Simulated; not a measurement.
Method: DFT PBE, scalar-relativistic, plane waves, PAW. Settings: cutoff 420 eV, Γ-centred meshes spaced at most about 0.3 Å⁻¹, and about 0.25 Å⁻¹ or finer for metals (2π included), Gaussian smearing. No spin polarisation.

All energies are static (0 K, no zero-point motion).

Two relaxed structures of CaSi2N2:

A.

```
Ca Si N
1.0
    -2.19035    2.94522    3.38445
     2.19035   -2.94522    3.38445
     2.19035    2.94522   -3.38445
Ca Si N
1 2 2
Direct
  0.00000 0.00000 0.00000
  0.50000 0.24122 0.74122
  0.50000 0.75878 0.25878
  0.27355 0.50000 0.77355
  0.72645 0.50000 0.22645
```

B.

```
Ca Si N
1.0
     1.93850   -3.88180    0.00000
     1.93850    3.88180    0.00000
     0.00000    0.00000    7.05754
Ca Si N
1 2 2
Direct
  0.50000 0.50000 0.00000
  0.65299 0.34701 0.50000
  0.34701 0.65299 0.50000
  0.50000 0.50000 0.68422
  0.50000 0.50000 0.31578
```

Problem. Which is lower in energy, and by how much?

Solution. B is lower, by 236 meV/atom. A has space group Immm (No. 71), 17.5 Å³/atom and no gap on its mesh; B has space group Cmmm (No. 65), 21.2 Å³/atom and no gap. Counting N atoms around Ca and Si (those within 1.25 times the shortest such distance or 1.15 times the sum of covalent radii, 1.27 where that leaves under three), A has Ca 4, Si 2 and B has Ca 2, Si 2. A holds Si–Si chains (shortest 2.11 Å); B holds Si–Si nets (shortest 2.38 Å). The lower one is the more open, so pressure narrows the difference. In A, Ca is surrounded by 4 N at 2.72 Å and 4 Si at 3.13 Å; around Si lie 2 N at 1.75 Å, 1 Si at 2.11 Å, 1 Si at 2.27 Å and 2 Ca at 3.13 Å; N has 2 Si at 1.75 Å, 1 N at 2.67 Å and 2 Ca at 2.72 Å. In B, Ca is surrounded by 2 N at 2.23 Å; Si has 2 N at 1.76 Å and 3 Si at 2.38–2.45 Å; around N lie 2 Si at 1.76 Å and 1 Ca at 2.23 Å. Both come from invented guesses.

A magnetic state wasn't ruled out in cells without spin, among them Immm, Cmmm. Cells relaxed within their symmetry can be saddle points.
